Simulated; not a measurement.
## Is this ZrTi₃Si₈ structure a true minimum?

It was reached by relaxing an invented guess, and it needn't be the stable form of this composition.

Method: DFT PBE, scalar-relativistic, plane waves, PAW. Cutoff 420 eV; k points 8×8×6 on the computed 12-atom cell (Γ-centred); Gaussian smearing, width 0.10 eV; no spin polarisation.

The cell below (12 atoms, space group P1 (No. 1)) is relaxed within its symmetry.

```yaml
crystal:
  lattice:
    - [4.85688, 0.00760, -0.01086]
    - [1.22314, 4.82683, 0.01218]
    - [1.17599, 1.10986, 7.59888]
  atoms:
    - { symbol: Zr, position: [0.37718, 0.37473, 0.12578] }
    - { symbol: Ti, position: [0.87398, 0.87465, 0.62470] }
    - { symbol: Ti, position: [0.25170, 0.25105, 0.74977] }
    - { symbol: Ti, position: [0.74868, 0.74825, 0.25060] }
    - { symbol: Si, position: [0.38134, 0.71042, 0.78803] }
    - { symbol: Si, position: [0.88414, 0.19966, 0.30186] }
    - { symbol: Si, position: [0.86840, 0.54891, 0.94966] }
    - { symbol: Si, position: [0.36836, 0.04012, 0.46140] }
    - { symbol: Si, position: [0.74703, 0.41665, 0.58311] }
    - { symbol: Si, position: [0.23095, 0.92391, 0.07616] }
    - { symbol: Si, position: [0.76430, 0.07694, 0.91186] }
    - { symbol: Si, position: [0.25394, 0.58472, 0.42707] }
```

For the test it was strained at random (σ = 1.5 % a component), the atoms were moved at random (σ = 0.15 Å), and all was relaxed again on a coarse 6×6×4 mesh (in the run’s order of axes) with 0.20 eV smearing, with no symmetry imposed.

Problem. Does it come back?

Solution. It returns, within 1 meV/atom of the unmoved cell on that mesh and with the same symmetry when read at 0.1 Å. No instability shows in this cell; modes of other wave vectors, which need another repeat, aren't tested.

Wall times with 12 atoms in the input, where recorded: PBE single point, 29 s; PBE cell relaxation (2 runs), 4.2 to 10 min each. They ran on 4 threads of Intel Xeon at 2.5 GHz (Skylake/Cascade Lake). Launch command: `dft run input.yaml --threads 4 --pin off --max-ram 8192MiB --backend cpu --events-out ev --progress --plain --runs-dir out`. Each time covers all that its run computed. The hosts were shared, so the times are rough. The program was a development build.
